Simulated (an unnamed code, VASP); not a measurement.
**CaO: VASP beside the unnamed code**

Wanted: the spread between two codes on one cell, functional and k mesh. The cell is taken from a series of runs on this material, whose earlier steps may have relaxed, scaled, displaced or heated it; both programs get it as it stands.

Method: plane waves, with VASP 6.6.1 beside it; HSE06, in the unnamed code.

### Step 1. Starting point

It takes space group I4/mmm (No. 139, tetragonal). Conventional cell: a = 3.404 Å, b = 3.404 Å, c = 4.743 Å, α = 90.00°, β = 90.00°, γ = 90.00°. Nearest to Ca lie 6 O at 2.37 to 2.41 Å. Nearest to O lie 6 Ca at 2.37 to 2.41 Å. Farther neighbours and most contacts between anions are not listed.

### Step 2. VASP: single point, HSE06

A single point takes one fixed geometry, so differences don't come from the geometry; what else differs is listed under the comparison.

Lines of VASP's logs that name or quote its potential files are left out.

The run reads the wave functions of an earlier VASP run, which isn't shown here.

File INCAR:

```
SYSTEM = CaO
PREC = Accurate
ENCUT = 520
EDIFF = 1E-06
NELM = 100
ISMEAR = -1
SIGMA = 0.02
LREAL = .FALSE.
ALGO = Normal
LHFCALC = .TRUE.
AEXX = 0.25
GGA = PE
HFSCREEN = 0.208
LASPH = .TRUE.
NBANDS = 22
PRECFOCK = Fast
LORBIT = 11
LWAVE = .FALSE.
LCHARG = .FALSE.
KPAR = 8
ISIF = 2
```

File POSCAR:

```
CaO
1.0
    3.4043150900      0.0000000000      0.0000000000
    0.0000000000      3.4043150900      0.0000000000
    0.0000000000      0.0000000000      4.7426274973
Ca O
2 2
Direct
    0.0000000000      0.0000000000      0.0000000000
    0.5000000000      0.5000000000      0.5000000000
    0.0000000000      0.0000000000      0.5000000000
    0.5000000000      0.5000000000      0.0000000000
```

File KPOINTS:

```
Automatic mesh
0
Gamma
6 6 4
0 0 0
```

Potentials, in the order of the species: Ca_sv and O (PBE family, release 64).

Launch:

```sh
$ mpirun -np 8 vasp_std
```

Numbers of over 12 decimals in the logs are rounded to 6 here.

The program printed:

```text
[banner, memory and clock lines left out]
running    8 mpi-ranks, on    1 nodes
 distrk:  each k-point on    1 cores,    8 groups
 distr:  one band on    1 cores,    1 groups

 POSCAR found type information on POSCAR CaO
 POSCAR found :  2 types and       4 ions
|                                                                             |
|           W    W    AA    RRRRR   N    N  II  N    N   GGGG   !!!           |
|           W    W   A  A   R    R  NN   N  II  NN   N  G    G  !!!           |
|           W    W  A    A  R    R  N N  N  II  N N  N  G       !!!           |
|           W WW W  AAAAAA  RRRRR   N  N N  II  N  N N  G  GGG   !            |
|           WW  WW  A    A  R   R   N   NN  II  N   NN  G    G                |
|           W    W  A    A  R    R  N    N  II  N    N   GGGG   !!!           |
|                                                                             |
|     For optimal performance we recommend to set                             |
|       NCORE = 2 up to number-of-cores-per-socket                            |
|     NCORE specifies how many cores store one orbital (NPAR=cpu/NCORE).      |
|     This setting can greatly improve the performance of VASP for DFT.       |
|     The default, NCORE=1 might be grossly inefficient on modern             |
|     multi-core architectures or massively parallel machines. Do your        |
|     Unfortunately you need to use the default for GW and RPA                |
|     calculations (for HF NCORE is supported but not extensively tested      |
|     yet).                                                                   |
|                                                                             |

 LDA part: xc-table for (Slater+PW92), standard interpolation
 found WAVECAR, reading the header
 POSCAR, INCAR and KPOINTS ok, starting setup
 FFT: planning ... GRIDC
 FFT: planning ... GRID_SOFT
 FFT: planning ... GRID
 reading WAVECAR
 the WAVECAR file was read successfully
 initial charge from wavefunction
 entering main loop
       N       E                     dE             d eps       ncg     rms          rms(c)
DAV:   1    -0.297565496011E+02   -0.29757E+02   -0.83685E-01  1454   0.775E+00    0.690E-01
DAV:   2    -0.297540655843E+02    0.24840E-02   -0.69257E-02  1768   0.229E+00    0.421E-01
DAV:   3    -0.297506442809E+02    0.34213E-02   -0.14341E-02  1630   0.103E+00    0.310E-01
DAV:   4    -0.297500563245E+02    0.58796E-03   -0.23270E-03  1892   0.357E-01    0.192E-01
DAV:   5    -0.297496523710E+02    0.40395E-03   -0.70333E-04  1918   0.186E-01    0.857E-02
DAV:   6    -0.297495688958E+02    0.83475E-04   -0.79713E-05  1620   0.767E-02    0.457E-02
DAV:   7    -0.297495343407E+02    0.34555E-04   -0.23798E-05  2032   0.411E-02    0.292E-02
DAV:   8    -0.297495264685E+02    0.78722E-05   -0.82187E-06  1574   0.235E-02    0.182E-02
DAV:   9    -0.297495245158E+02    0.19526E-05   -0.25136E-06  1296   0.132E-02    0.104E-02
DAV:  10    -0.297495243106E+02    0.20522E-06   -0.68513E-07   966   0.792E-03
   1 F= -.29749524E+02 E0= -.29749524E+02  d E =-.199718E-10
```

OUTCAR, selected parts (step 2):

```text
ion  position               nearest neighbor table
   1  0.000  0.000  0.000-   3 2.37   3 2.37   4 2.41   4 2.41   4 2.41   4 2.41
   2  0.500  0.500  0.500-   4 2.37   4 2.37   3 2.41   3 2.41   3 2.41   3 2.41
   3  0.000  0.000  0.500-   1 2.37   1 2.37   2 2.41   2 2.41   2 2.41   2 2.41
   4  0.500  0.500  0.000-   2 2.37   2 2.37   1 2.41   1 2.41   1 2.41   1 2.41

  LATTYP: Found a simple tetragonal cell.
 ALAT       =     3.4043150900
 C/A-ratio  =     1.3931223673

 Subroutine GETGRP returns: Found 16 space group operations
 (whereof 16 operations were pure point group operations)

The static configuration has the point symmetry D_4h.

 Found     30 irreducible k-points:

   k-points           NKPTS =     30   k-points in BZ     NKDIM =    144   number of bands    NBANDS=     22

   dimension x,y,z NGX =    28 NGY =   28 NGZ =   36
   dimension x,y,z NGXF=    56 NGYF=   56 NGZF=   72

   ENCUT  =  520.0 eV  38.22 Ry    6.18 a.u.   6.33  6.33  8.82*2*pi/ulx,y,z

   NELECT =      32.0000    total number of electrons

 k-points in reciprocal lattice and weights: Automatic mesh
   0.00000000  0.00000000  0.00000000       0.007
   0.16666667  0.00000000  0.00000000       0.028
   0.33333333  0.00000000  0.00000000       0.028
   0.50000000  0.00000000  0.00000000       0.014
   0.16666667  0.16666667  0.00000000       0.028
   0.33333333  0.16666667  0.00000000       0.056
   0.50000000  0.16666667  0.00000000       0.028
   0.33333333  0.33333333  0.00000000       0.028
   0.50000000  0.33333333  0.00000000       0.028
[...]
0.50000000  0.33333333  0.50000000       0.028
   0.50000000  0.50000000  0.50000000       0.007

  exchange ACFDT corr.  =         0.00000000  see jH, gK, PRB 81, 115126

 average (electrostatic) potential at core
       1 -38.9515       2 -38.9515       3 -63.8133       4 -63.8133

 E-fermi :   1.7614

 k-point     1 :       0.0000    0.0000    0.0000
  band No.  band energies     occupation
    ...
     12       0.8998      2.00000
     13       0.8998      2.00000
     14       1.3363      2.00000
     15       1.3363      2.00000
     16       1.3623      2.00000
     17       6.6027      0.00000
     18       7.6462      0.00000
     19       9.5236      0.00000
     20       9.5236      0.00000
     21       9.6346      0.00000
    ...

 k-point     2 :       0.1667    0.0000    0.0000
  band No.  band energies     occupation
    ...
     12       0.3700      2.00000
     13       0.6699      2.00000
     14       0.6893      2.00000
     15       1.0311      2.00000
     16       1.2367      2.00000
     17       7.3849      0.00000
     18       8.4744      0.00000
     19       9.3360      0.00000
     20       9.7559      0.00000
     21      10.1832      0.00000
    ...

 k-point     3 :       0.3333    0.0000    0.0000
  band No.  band energies     occupation
    ...
     12      -0.3887      2.00000
     13       0.1805      2.00000
     14       0.3100      2.00000
     15       0.4746      2.00000
     16       0.8995      2.00000
     17       9.1450      0.00000
     18       9.2539      0.00000
     19       9.9803      0.00000
     20      10.4116      0.00000
     21      10.7697      0.00000
    ...

  Total        0.1691941      0.1691941      1.0805936      0.0000000      0.0000000      0.0000000
  in kB        4.9319347      4.9319347     31.4988323      0.0000000      0.0000000      0.0000000
  external PRESSURE =      13.7875672 kB  Pullay stress =       0.0000000 kB

  energy-cutoff  :      520.00
  volume of cell :       54.96
      direct lattice vectors                 reciprocal lattice vectors
     3.404315090  0.000000000  0.000000000     0.293744843  0.000000000  0.000000000
     0.000000000  3.404315090  0.000000000     0.000000000  0.293744843  0.000000000
     0.000000000  0.000000000  4.742627497     0.000000000  0.000000000  0.210853583

 POSITION                                       TOTAL-FORCE (eV/Angst)
 -----------------------------------------------------------------------------------
      0.00000      0.00000      0.00000         0.000000      0.000000      0.000000
      1.70216      1.70216      2.37131         0.000000      0.000000     -0.000000
      0.00000      0.00000      2.37131        -0.000000     -0.000000      0.000000
      1.70216      1.70216      0.00000        -0.000000     -0.000000      0.000000
 -----------------------------------------------------------------------------------
    total drift:                               -0.000001     -0.000001      0.000000

  FREE ENERGIE OF THE ION-ELECTRON SYSTEM (eV)
  ---------------------------------------------------
  free  energy   TOTEN  =       -29.7495243106 eV

  energy  without entropy=      -29.7495243106  energy(sigma->0) =      -29.74952431

 total charge
# of ion       s       p       d       tot
------------------------------------------
    1        2.038   5.889   0.264   8.190
    2        2.038   5.889   0.264   8.190
    3        1.553   3.492   0.000   5.045
    4        1.553   3.492   0.000   5.045
--------------------------------------------------
tot          7.181  18.762   0.528  26.470

[... 3 further parts left out ...]
```

The run ends at a pressure of 1.38 GPa.

(Part 1 of 2 ends here.)

[Lines on the potential files, build, host, timing and source positions are cut from VASP's logs without a mark.]

[Logs are printed without paths, hosts, clocks, repeated set-up lines and the standing remarks that a program may print on its own settings, such as how far it seeks lower states.]

[Hosts, paths, dates, database ids (printed as entryN), source tags and the programs' standing remarks are cut or masked in the printed files.]

[VASP runs that did not converge can be left out without a line of their own.]
